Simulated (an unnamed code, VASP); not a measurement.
One calculation of InGaN2, two programs

POSCAR

```
InGaN2
1.0
    3.5495271263      0.0000000000      0.0000000000
   -1.7747635631      2.9093135177      0.0000000000
    0.0000000000      0.0000000000      5.5048038233
Ga In N
1 1 2
Direct
    0.3339331269      0.6678662538      0.0022062521
    0.6695005557      0.3390011115      0.4960421163
    0.3268810863      0.6537621725      0.3552031213
    0.6696852311      0.3393704621      0.8965485103
```

File INCAR.step1:

```
PREC = Accurate ; ENCUT = 520
ISMEAR = -1 ; SIGMA = 0.02
LREAL = False ; LASPH = True
NELM = 100 ; NBANDS = 26
GGA = PE ; ALGO = Normal
EDIFF = 1E-4 ; LWAVE = True
LCHARG = False
```

Contents of INCAR.step2:

```
PREC = Accurate ; ENCUT = 520
EDIFF = 1E-6 ; ISMEAR = -1
SIGMA = 0.02 ; LREAL = False
LASPH = True ; NELM = 100
ALGO = Normal ; ISIF = 2
LWAVE = False ; LCHARG = False
METAGGA = R2SCAN ; LMIXTAU = True
NBANDS = 26 ; ISTART = 1
```

Contents of KPOINTS:

```
Automatic mesh
0
Gamma
  12 12 6
```

Input for the unnamed code:

```yaml
crystal:
  lattice:
    - [3.5495271263, 0.0, 0.0]
    - [-1.7747635631, 2.9093135177, 0.0]
    - [0.0, 0.0, 5.5048038233]
  atoms:
    - { symbol: Ga, position: [0.3339331269, 0.6678662538, 0.0022062521] }
    - { symbol: In, position: [0.6695005557, 0.3390011115, 0.4960421163] }
    - { symbol: "N", position: [0.3268810863, 0.6537621725, 0.3552031213] }
    - { symbol: "N", position: [0.6696852311, 0.3393704621, 0.8965485103] }
kpoints:
  mp_grid: { grid: [12, 12, 6] }
  band_path:
    path:
      - [0.0, 0.0, 0.0]
      - [0.5, 0.0, 0.0]
      - [0.3333333333, 0.3333333333, 0.0]
      - [0.0, 0.0, 0.5]
      - [0.5, 0.0, 0.5]
      - [0.3333333333, 0.3333333333, 0.5]
      - [-0.003255, -0.000651, -0.032552]
    npoints: 1
hamiltonian:
  xc: r2scan
scf:
  occupations: { method: fermi_dirac, width: 0.02 }
  n_extra_bands: 5
output:
  forces: true
  stress: true
  eigenvalues: true
```

Change from the starting cell: uniaxial_x strain +5.7%.

Alike in both runs: task single point; functional r2SCAN; k mesh 12 × 12 × 6; occupations fermi-dirac, width 0.02 eV; no spin polarisation.

|  | VASP | unnamed code |
| --- | --- | --- |
| version | VASP 6.6.1 | unnamed code |
| potentials or method | VASP PAW PBE potentials, release 64 (Ga_d, In_d, N) | plane waves, PAW |
| plane-wave cutoff (eV) | 520 | 500 |
| valence electrons in the cell | 36 | 36 |

```tsv
	VASP	unnamed code	unnamed code less VASP
pressure (GPa)	-7.1	-7.6	-0.52
largest component of the traceless stress (GPa)	5.25	5.18	-0.068
rms of the force components (eV/Å)	0.015	0.001	-0.0147
```

Atom by atom the forces differ by 0.015 eV/Å (rms over components).

Caveats: the PAW data sets were made with another functional, which shifts forces and pressure a little (VASP); spin-orbit coupling is left out, which moves the levels of the heavy elements.

Time and hardware:

- unnamed code: 15 s of wall time on 4 threads (processor not recorded), started by `dft run input.yaml --threads 4 --pin off --max-ram 3686MiB --backend cpu --events-out ev --progress --plain --runs-dir out`.

Each time is that of a single run on a shared host, so it is rough. A time includes anything else that the run computed. The unnamed code was a development build. These times show the scale of the cost.
